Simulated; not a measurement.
# GaSn (P1): convergence with smearing width

Aim: find how far smearing width must go before the results for GaSn settle, at LDA. This setting moves, with any that are tied to it; all else stays.

All numbers are computed with an electronic-structure code; they aren't measurements. Logs are shortened: lines on timing, memory, paths and dates and some standing lists are left out, and cuts for length are marked.

## 1. The cell of the first run

The typed cell holds 2 atoms: a = 4.246 Å, b = 4.129 Å, c = 3.984 Å, α = 63.08°, β = 60.12°, γ = 56.80°.

The cell was built by a generator and needn't be a form met in nature.

The cell isn't the ideal one: atoms moved at random, drawn with an rms of 0.05 Å.

## 2. With smearing width 0.3 eV

Input file input.yaml:

```yaml
crystal:
  lattice:
    - [0.0, 2.90288142, 3.09821557]
    - [2.72925129, 0.0, 3.09821557]
    - [2.72925129, 2.90288142, 0.0]
  atoms:
    - { symbol: Ga, position: [0.487264, 0.498088, 0.502767] }
    - { symbol: Sn, position: [0.005339, -0.000345, -0.012948] }
hamiltonian:
  xc: lda
  pseudopotentials: { kind: paw }
kpoints:
  mp_grid: { grid: [6, 6, 6] }
scf:
  occupations: { method: cold, width: 0.3 }
output:
  forces: true
  stress: true
  eigenvalues: true
```

Potentials or basis: built-in PAW.

The run is started by

```console
> dft run input.yaml --threads 2 --pin off --max-ram 5632MiB --backend cpu --events-out ev --progress --plain --runs-dir out
```

Standard output:

```text
Warning: RAYON_NUM_THREADS=2 ignored (pool sized by the plan → 2); use --threads N
Engine: dft, aarch64-unknown-linux-gnu
Pseudopotentials: kind: paw
Pseudopotential: Ga, paw, valence charge 13, recommended cutoff 420 eV (normal), Ga.paw
Pseudopotential: Sn, paw, valence charge 14, recommended cutoff 420 eV (normal), Sn.paw
Functional definition: SPW92
  exchange = slater_x
  correlation = pw_c
Crystal: 2 atoms, lattice volume = 49.092 Å³
Basis set: ecut = 420 eV, 963 PW (Γ)
Bands: 18, of which v1, the nominal top of the filled ones, is band 14 counted from 1 (13 counted from 0)
Symmetry: 1 space group operations
Space group: P1 (ITA 1), of the structure as read, at distance tolerance 3.7e-5 Å
k-points: 112 of 216 (time reversal used)
Non-local potential: Ga, projectors of the file, l = 0: 2, l = 1: 2, l = 2: 3, l = 3: 1
Non-local potential: Sn, projectors of the file, l = 0: 2, l = 1: 2, l = 2: 2, l = 3: 2
PAW form: soft (Blöchl's): semilocal exchange-correlation on the pseudo side does not see the compensation charge
PAW frozen core: Ga, regenerated for the run's functional, and the local potential with it (the file was generated under x = pbe(κ = 0.804, μ = 0.2195149727645171), c = pbe(β = 0.06672455060314922))
PAW frozen core: Sn, regenerated for the run's functional, and the local potential with it (the file was generated under x = pbe(κ = 0.804, μ = 0.2195149727645171), c = pbe(β = 0.06672455060314922))
PAW one-centre angular grid: Ga, 590 points (default); XC on 64 Gauss nodes
PAW one-centre angular grid: Sn, 590 points (default); XC on 64 Gauss nodes
Initial density: superposition of atomic densities (neutral atoms: chi_scale 0, normalization atom), corrected by the library's trained network
Initial wavefunctions: pseudopotential atomic-orbital guess
Functional: x = slater, c = lda
SCF iter   1: F=—  HF=-9586.206777 eV  |F-HF|=—  |Δ(HF+E_count)|=         —  Δρ=5.75e-3  dr2=7.44e-3  ethr=1.77e-3  ⟨swp⟩=5.1  Hψ=8908  notcnv=0
preconditioner: auto → Kerker (q_TF=auto, 2.470 Å⁻¹)  [metal: Δε(μ)=0.081 eV  Ē_g=18.977 eV  σ=0.300 eV  W_gap=0.20  n_scr=14 (ndim 8)  ℏωp=27.5 eV  f_vac=0.000  D(μ)=1.35/eV (n_scr^D=12)]
SCF iter   2: F=—  HF=-9586.202673 eV  |F-HF|=—  |Δ(HF+E_count)|=   4.10e-3  S|Δr|=    0.00e0  Δρ=2.91e-3  dr2=2.19e-3  ethr=2.76e-5  ⟨swp⟩=2.3  Hψ=4360  notcnv=0
SCF iter   3: F=—  HF=-9586.202029 eV  |F-HF|=—  |Δ(HF+E_count)|=   6.44e-4  S|Δr|=    0.00e0  Δρ=5.90e-4  dr2=1.65e-4  ethr=8.12e-6  ⟨swp⟩=2.0  Hψ=2608  notcnv=0
SCF iter   4: F=—  HF=-9586.201978 eV  |F-HF|=—  |Δ(HF+E_count)|=   5.16e-5  S|Δr|=    0.00e0  Δρ=2.68e-4  dr2=5.01e-5  ethr=6.12e-7  ⟨swp⟩=2.2  Hψ=2937  notcnv=0
SCF iter   5: F=—  HF=-9586.201956 eV  |F-HF|=—  |Δ(HF+E_count)|=   2.16e-5  S|Δr|=    0.00e0  Δρ=8.09e-5  dr2=4.67e-6  ethr=1.85e-7  ⟨swp⟩=2.0  Hψ=2943  notcnv=0
SCF iter   6: F=—  HF=-9586.201954 eV  |F-HF|=—  |Δ(HF+E_count)|=   2.15e-6  S|Δr|=    0.00e0  Δρ=4.26e-5  dr2=9.42e-7  ethr=1.73e-8  ⟨swp⟩=3.0  Hψ=4072  notcnv=0
SCF iter   7: F=-9586.201953 eV  HF=-9586.201954 eV  |F-HF|=4.84e-8  |Δ(HF+E_count)|=   2.63e-7  S|Δr|=    0.00e0  Δρ=1.12e-5  dr2=4.63e-8  ethr=3.70e-10  ⟨swp⟩=4.4  Hψ=8885  notcnv=0
SCF 1 converged in 7 iterations: F = -9586.201953 eV  dr2 = 4.63e-8
SCF converged after 7 iterations
Stability not checked: this state was not tested for a lower state beside it, because cold or Methfessel-Paxton smearing, or corrected tetrahedra, fill the levels in a way that the test cannot read (fill_not_monotonic; see scf.lower_state_search)
Free energy (F): -9586.201953 eV
Harris-Foulkes:  -9586.201954 eV  (|F-HF|=4.84e-8)
Internal energy: -9586.198583 eV  (E = F + TS)
E sigma→0 (E₀):  -9586.200830 eV
Entropy (-TS):   -0.003370 eV (-1.685 meV/atom)
Fermi energy:    8.910424 eV
Step filling:    the computed levels leave a gap of 0.0082 eV = 0.0 smearing widths at the electron count; against every level under it full and every level over it empty, smearing changes F+E_penalty+E_count by -0.323 meV and its σ→0 estimate by +0.801 meV
--- Per-component energies (eV) ---
  E_band       = -150.675176
  E_kinetic    = 302.792209
  E_local      = -2834.069538  (includes V_loc(G=0)·N_el)
  E_nonlocal   = 395.809981
  E_hartree    = 1452.337875
  E_xc         = -447.970833
  E_vxc        = -157.181212  (∫ρ·V_xc dr)
  E_paw        = -5903.935056  (= ΣΔE_a)
  E_vpaw       = -762.712158  (= ΣTr[D̂ρ^β])
  E_aug_tail   = -0.000126  (compensation charges beyond the density's cutoff)
  E_ewald      = -2553.316474
  E_core_change = 2.153378  (= ΣΔE_core)
  E_smearing   = -0.003370  (= −TS)
  E_closure    = -0.000000  (closes the sum)
  Σ components = -9586.201953   (vs F -9586.201953, Δ=0.00e0)
--- Forces (eV/Å), atoms counted from 1 ---
  atom   1  Ga    -0.20595647     0.00978812    -0.04285743
  atom   2  Sn     0.20595542    -0.00978735     0.04286390
  max |Σ_I F_I| component: 6.47e-6 eV/Å
--- Stress (GPa, compression-positive) ---
        2.884906       0.016689       0.069718
        0.016690      -5.922229      -0.005610
        0.069719      -0.005610      -6.903991
  P = ⅓ Tr σ = -3.3138 GPa (-33.138 kbar)
--- Band table (eV; the first three rows and the last of 112) ---
  k-point 0: bands = ["-12.3319", "-12.3093", "-12.2966", "-12.2851", "-12.2790", "-5.9514", "-5.9413", "-5.9403", "-5.9341", "-5.9263", "-1.7658", "9.3902", "10.0642", "10.2018", "11.0091", "13.7029", "15.4740", "15.7565"]
  k-point 1: bands = ["-12.3305", "-12.3080", "-12.2905", "-12.2823", "-12.2773", "-5.9609", "-5.9480", "-5.9385", "-5.9334", "-5.9259", "-1.3988", "6.9965", "9.9567", "10.5394", "11.9487", "12.7347", "14.4122", "15.8605"]
  k-point 2: bands = ["-12.3282", "-12.3079", "-12.2827", "-12.2719", "-12.2711", "-5.9835", "-5.9593", "-5.9391", "-5.9284", "-5.9238", "-0.3050", "4.0747", "10.2713", "10.4057", "11.4735", "12.3054", "12.7226", "14.4033"]
  k-point 111: bands = ["-12.3272", "-12.3083", "-12.2814", "-12.2679", "-12.2636", "-5.9954", "-5.9648", "-5.9407", "-5.9250", "-5.9224", "1.1942", "1.9211", "10.2104", "10.9454", "11.0473", "11.6082", "12.7696", "13.2499"]
```

Wall time 4.6 s (2 threads of Arm Neoverse V1, shared host); peak memory 0.39 GiB.

What came out:

```yaml
Free_energy: -9586.2020 eV
Pressure: -3.3 GPa
Largest_force: 0.211 eV/Å
Band_gap_on_the_k_mesh: none (metal or under the smearing width)
```

## 3. With smearing width 0.2 eV

input.yaml: that of step 2 with these lines changed.

```diff
@@ -14,3 +14,3 @@
 scf:
-  occupations: { method: cold, width: 0.3 }
+  occupations: { method: cold, width: 0.2 }
 output:
```

Potentials or basis: built-in PAW.

The run is started by

```console
> dft run input.yaml --threads 2 --pin off --max-ram 5632MiB --backend cpu --events-out ev --progress --plain --runs-dir out
```

Wall time 4.6 s (2 threads of Arm Neoverse V1, shared host); peak memory 0.39 GiB.

Results:

```
Free energy            : -9586.2021 eV
Pressure               : -3.3 GPa
Largest force          : 0.212 eV/Å
Band gap on the k mesh : none (metal or under the smearing width)
```

## 4. With smearing width 0.15 eV

input.yaml: that of step 3 with these lines changed.

```diff
@@ -14,3 +14,3 @@
 scf:
-  occupations: { method: cold, width: 0.2 }
+  occupations: { method: cold, width: 0.15 }
 output:
```

The run is started by

```console
> dft run input.yaml --threads 2 --pin off --max-ram 5632MiB --backend cpu --events-out ev --progress --plain --runs-dir out
```

Run time: 4.6 s. Hardware: 2 threads of Arm Neoverse V1, shared host; peak memory 0.39 GiB.

What came out:

```yaml
Free_energy: -9586.2029 eV
Pressure: -3.3 GPa
Largest_force: 0.213 eV/Å
Band_gap_on_the_k_mesh: none (metal or under the smearing width)
```

## 5. With smearing width 0.1 eV

input.yaml: that of step 4 with these lines changed.

```diff
@@ -14,3 +14,3 @@
 scf:
-  occupations: { method: cold, width: 0.15 }
+  occupations: { method: cold, width: 0.1 }
 output:
```

The run is started by

```console
> dft run input.yaml --threads 2 --pin off --max-ram 5632MiB --backend cpu --events-out ev --progress --plain --runs-dir out
```

Wall time 4.6 s (2 threads of Arm Neoverse V1, shared host); peak memory 0.39 GiB.

What came out:

```yaml
Free_energy: -9586.2030 eV
Pressure: -3.3 GPa
Largest_force: 0.208 eV/Å
Band_gap_on_the_k_mesh: none (metal or under the smearing width)
```

## 6. With smearing width 0.05 eV

input.yaml: that of step 5 with these lines changed.

```diff
@@ -14,3 +14,3 @@
 scf:
-  occupations: { method: cold, width: 0.1 }
+  occupations: { method: cold, width: 0.05 }
 output:
```

Potentials or basis: built-in PAW.

The run is started by

```console
> dft run input.yaml --threads 2 --pin off --max-ram 5632MiB --backend cpu --events-out ev --progress --plain --runs-dir out
```

It took 4.7 s on 2 threads of Arm Neoverse V1, shared host; peak memory 0.39 GiB.

The run converged. Its results:

| Property | Result |
| --- | --- |
| Free energy | -9586.2023 eV |
| Pressure | -3.3 GPa |
| Largest force | 0.203 eV/Å |
| Band gap on the k mesh | none (metal or under the smearing width) |

## 7. With smearing width 0.025 eV

input.yaml: that of step 6 with these lines changed.

```diff
@@ -14,3 +14,3 @@
 scf:
-  occupations: { method: cold, width: 0.05 }
+  occupations: { method: cold, width: 0.025 }
 output:
```

The run is started by

```console
> dft run input.yaml --threads 2 --pin off --max-ram 5632MiB --backend cpu --events-out ev --progress --plain --runs-dir out
```

It took 4.7 s on 2 threads of Arm Neoverse V1, shared host; peak memory 0.39 GiB.

The run converged. Its results:

```
Free energy            : -9586.2018 eV
Pressure               : -3.3 GPa
Largest force          : 0.201 eV/Å
Band gap on the k mesh : none (metal or under the smearing width)
```

## 8. With smearing width 0.01 eV

input.yaml: that of step 7 with these lines changed.

```diff
@@ -14,3 +14,3 @@
 scf:
-  occupations: { method: cold, width: 0.025 }
+  occupations: { method: cold, width: 0.01 }
 output:
```

The run is started by

```console
> dft run input.yaml --threads 2 --pin off --max-ram 5632MiB --backend cpu --events-out ev --progress --plain --runs-dir out
```

Run time: 4.7 s. Hardware: 2 threads of Arm Neoverse V1, shared host; peak memory 0.39 GiB.

Results (log left out):

| Quantity | Value |
| --- | --- |
| Free energy | -9586.2016 eV |
| Pressure | -3.3 GPa |
| Largest force | 0.198 eV/Å |
| Band gap on the k mesh | none (metal or under the smearing width) |

## 9. With smearing width 0.005 eV

input.yaml: that of step 8 with these lines changed.

```diff
@@ -14,3 +14,3 @@
 scf:
-  occupations: { method: cold, width: 0.01 }
+  occupations: { method: cold, width: 0.005 }
 output:
```

Potentials or basis: built-in PAW.

The run is started by

```console
> dft run input.yaml --threads 2 --pin off --max-ram 5632MiB --backend cpu --events-out ev --progress --plain --runs-dir out
```

Wall time 4.7 s (2 threads of Arm Neoverse V1, shared host); peak memory 0.39 GiB.

Results (log left out):

* Free energy: -9586.2016 eV
* Pressure: -3.3 GPa
* Largest force: 0.195 eV/Å
* Band gap on the k mesh: none (metal or under the smearing width)

## 10. Summary

```tsv
smearing width	energy less the tightest run, at zero smearing (meV/atom)	pressure (GPa)	largest force (eV/Å)	SCF cycles	CPU time (s)	peak memory (GiB)
0.3 eV	0.37	-3.31	0.211	7	9.1	0.39
0.2 eV	-0.78	-3.35	0.212	7	9	0.39
0.15 eV	-0.99	-3.33	0.213	7	9	0.39
0.1 eV	-0.59	-3.30	0.208	7	9.1	0.39
0.05 eV	-0.21	-3.29	0.203	7	9.2	0.39
0.025 eV	-0.05	-3.29	0.201	7	9.3	0.39
0.01 eV	0.00	-3.29	0.198	7	9.3	0.39
0.005 eV	0.00	-3.30	0.195	7	9.2	0.39
```

Against the tightest run, the energy stays within 1 meV/atom from 0.3 eV on; the pressure stays within 0.1 GPa from 0.3 eV on; the largest force stays within 0.005 eV/Å from 0.01 eV on. Narrower smearing needs a denser k mesh, so at a fixed mesh the narrowest width isn't the most accurate. The tightest run that finished is the yardstick and may itself not be fully converged.

Caveats: the PAW data sets come from PBE, with cores solved anew for the run's functional, which leaves a small shift of forces and pressure.
